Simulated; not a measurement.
```cif
data_structure
_symmetry_space_group_name_H-M 'P 1'
_symmetry_Int_Tables_number 1
_cell_length_a 3.5304
_cell_length_b 3.5304
_cell_length_c 3.5304
_cell_angle_alpha 60.000
_cell_angle_beta 60.000
_cell_angle_gamma 60.000
_cell_volume 31.11
loop_
_atom_site_label
_atom_site_type_symbol
_atom_site_fract_x
_atom_site_fract_y
_atom_site_fract_z
_atom_site_occupancy
Ba1 Ba 0.00000 0.00000 0.00000 1
O1 O 0.50000 0.50000 0.50000 1
```

RPA correlation and exact exchange on PBE orbitals, hard PAW set made for 700 eV; 4×4×4 mesh, wave cutoff 700 eV, correlation extrapolated to infinite response cutoff from cutoffs up to 280 eV, 26 electrons, all correlated, 213 empty bands, long-wavelength term: optical limit. No spin-orbit coupling. The band count ends below the top response cutoff.

The cell is then scaled evenly to 1.128 times this volume.

Energy change of the cell: PBE -0.861 eV (mean pressure +34.7 GPa); the Hartree-Fock expression on these orbitals -1.090 eV (mean pressure +44.0 GPa).

What change follows for RPA correlation and the RPA total?

RPA correlation: +0.257 eV (mean pressure -10.4 GPa). The RPA total: -0.834 eV (mean pressure +33.6 GPa).

This ran on a trial build of the method. The cell is a model at fixed atoms and needn't be the relaxed known crystal. The correlation step scatters with the plane-wave count, here by about 0.01 eV. The mesh is coarse, so these steps aren't converged.
